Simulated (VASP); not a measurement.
Input of a VASP 6.6.1 run:

INCAR

```
SYSTEM = Ni
PREC = Accurate ; ENCUT = 520
EDIFF = 1E-6 ; ISMEAR = -1
SIGMA = 0.1 ; LREAL = .False.
LASPH = .True. ; NELM = 100
ALGO = Normal ; ISIF = 2
LWAVE = .False. ; LCHARG = .False.
GGA = PE ; NBANDS = 17
```

The input KPOINTS:

```
Automatic mesh
0
Gamma
  8 8 5
  0 0 0
```

The input POSCAR:

```
Ni
1.0
    1.2790130000      2.2153140000      0.0000000000
   -1.2790130000      2.2153140000      0.0000000000
    0.0000000000      0.0000000000      4.0054760000
Ni
2
Direct
    0.3333300000      0.3333400000      0.2500000000
    0.6666600000      0.6666700000      0.7500000000
```

Potentials or basis: VASP PAW PBE potentials, release 64 (Ni).

Command:

```bash
$ cat potpaw_PBE.64/Ni/POTCAR > POTCAR
$ mpirun -np 1 vasp_std > vasp.out
```

Problem. Predict the pressure.

Solution. -6.7 GPa.

Problem. What does it give for the band gap on the k mesh?

Solution. None (metal or under the smearing width).

Stress tensor (GPa, compression positive):
```
-9.08  0.00  0.00
 0.00 -9.08  0.00
 0.00  0.00 -1.86
```

Caveat: the run has no spin polarisation. Spin polarisation is off, so any magnetic state and its effect on volume and gap are missing.

Timing: the PBE single point behind this (2 atoms in its input) took 20 s of wall time on one MPI rank of AMD EPYC 7R13 (Zen 3). The host was shared with other jobs.
